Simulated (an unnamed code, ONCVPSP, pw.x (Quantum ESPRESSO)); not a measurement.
# Equation-of-state test of one ONCV potential (K (Z = 19))

| Property | Result |
| --- | --- |
| Element | potassium (K) |
| Generator | ONCVPSP 4.0.1.1 (patched build) |
| Type | optimised norm-conserving Vanderbilt (ONCV) |
| Functional | PBE |
| Relativity | scalar-relativistic |
| Frozen core | [Ne] |
| Valence charge | 9 |
| Reference configuration | 3s2 3p6 4s1 |
| Partial waves | 3s+4s: rc 2.00 bohr, ncon 4, nbas 7, qcut 5.6 1/bohr, 2 projectors; 3p: rc 1.25 bohr, ncon 3, nbas 7, qcut 5.6 1/bohr, 2 projectors, debl 3 Ha; d scattering state at 0.05 Ha: rc 2.15 bohr, ncon 3, nbas 7, qcut 5 1/bohr, 1 projector |
| Local potential | polynomial inside 1.15 bohr (lpopt 5, dvloc0 -1 Ha) |
| Core correction | none |

Atomic tests: cutoffs needed: 11 Ha and 58 Ha (the cutoffs (Ha) at which the residual kinetic energy of the hardest occupied pseudo-wave falls to 1 and 0.1 mHa per electron); ghost test: no bound ghost flagged; GHOST(+) flagged for s at 156.0 eV; largest excitation error: +11 meV (all-electron minus pseudo) for 3s2 3p5 4s1, out of 4 test configurations.

Crystal test: fcc K in pw.x 7.5, no spin, 9³ k-points, Fermi–Dirac smearing 0.01 Ry, cutoffs 135/540 Ry. The reference is all-electron LAPW (unnamed code) with the same functional, mesh and smearing; V0 and B0 come from Birch–Murnaghan fits to the pressures at five volumes. Errors are pseudo minus all-electron; Δ is the rms difference of the E(V) curves that follow from these fits, minima aligned, over ±6 % about the mean V0. Mesh and smearing are coarse, so the numbers serve the comparison and aren't converged zero-temperature values; the lattice is a test structure that the element need not adopt.

All-electron: a0 = 6.675 Å (V0 = 74.37 Å³/atom), B0 = 3.5 GPa.

Task: How far does the potential miss the all-electron equation of state?

Result: mean pressure error (GPa): -0.02; a0 (Å): 6.665; a0 error (%): -0.16; B0 error (%): +1.3; Δ (meV/atom): 0.3.

```
V (Å³/atom)  P all-electron (GPa)  P pseudo (GPa)
     70.778                  0.19            0.17
     72.640                  0.09            0.07
     74.503                 -0.01           -0.02
     76.366                 -0.09           -0.10
     78.228                 -0.16           -0.17
```

Input at the middle volume:

```
&control
  calculation='scf', prefix='x', pseudo_dir='./', outdir='./tmp', tstress=.true., disk_io='none'
/
&system
  ibrav=0, nat=1, ntyp=1, ecutwfc=135, ecutrho=540, nbnd=12,
  occupations='smearing', smearing='fd', degauss=0.01
/
&electrons
  conv_thr=1e-09, mixing_beta=0.4, electron_maxstep=70
/
ATOMIC_SPECIES
K 1.0 K.UPF
CELL_PARAMETERS angstrom
  0.00000000 3.33975484 3.33975484
  3.33975484 0.00000000 3.33975484
  3.33975484 3.33975484 0.00000000
ATOMIC_POSITIONS crystal
K 0.0000 0.0000 0.0000
K_POINTS automatic
9 9 9 0 0 0
```

```bash
pw.x < K.scf.in > K.scf.out
```

Lines of the output:

```
Message from routine setup:
     using ibrav=0 with symmetry is DISCOURAGED, use correct ibrav instead
     lattice parameter (alat)  =       8.9254  a.u.
     unit-cell volume          =     502.7712 (a.u.)^3
     number of electrons       =         9.00
     number of Kohn-Sham states=           12
     kinetic-energy cutoff     =     135.0000  Ry
     charge density cutoff     =     540.0000  Ry
     scf convergence threshold =      1.0E-09
     Exchange-correlation= PBE
     number of k points=    35  Fermi-Dirac smearing, width (Ry)=  0.0100
     iteration #  1     ecut=   135.00 Ry     beta= 0.40
     total energy              =     -56.85737427 Ry
     estimated scf accuracy    <       0.00128115 Ry
     iteration #  2     ecut=   135.00 Ry     beta= 0.40
     total energy              =     -56.85742818 Ry
     estimated scf accuracy    <       0.00028662 Ry
     iteration #  3     ecut=   135.00 Ry     beta= 0.40
     total energy              =     -56.85746226 Ry
     estimated scf accuracy    <       0.00003272 Ry
     iteration #  4     ecut=   135.00 Ry     beta= 0.40
     total energy              =     -56.85746398 Ry
     estimated scf accuracy    <       0.00000024 Ry
     iteration #  5     ecut=   135.00 Ry     beta= 0.40
     total energy              =     -56.85746398 Ry
     estimated scf accuracy    <       0.00000017 Ry
     iteration #  6     ecut=   135.00 Ry     beta= 0.40
     total energy              =     -56.85746396 Ry
     estimated scf accuracy    <       0.00000031 Ry
     iteration #  7     ecut=   135.00 Ry     beta= 0.40
     total energy              =     -56.85746399 Ry
     estimated scf accuracy    <          9.5E-09 Ry
     iteration #  8     ecut=   135.00 Ry     beta= 0.40
     the Fermi energy is     1.7391 ev
!    total energy              =     -56.85746399 Ry
     estimated scf accuracy    <          7.0E-11 Ry
     smearing contrib. (-TS)   =      -0.00349399 Ry
     The total energy is F=E-TS. E is the sum of the following terms:
     one-electron contribution =     -38.32288632 Ry
     hartree contribution      =      19.45806242 Ry
     xc contribution           =      -8.56744064 Ry
     ewald contribution        =     -29.42170547 Ry
     convergence has been achieved in   8 iterations
          total   stress  (Ry/bohr**3)                   (kbar)     P=       -0.23
     Message from routine punch:
     Nothing written, as per user request (disk_io='none')
```

The run at the middle volume (35 k-points, 8 iterations) took about 3.4 min on one core of a shared host (Neoverse-N1, 64 threads, 124 GiB, load 60).
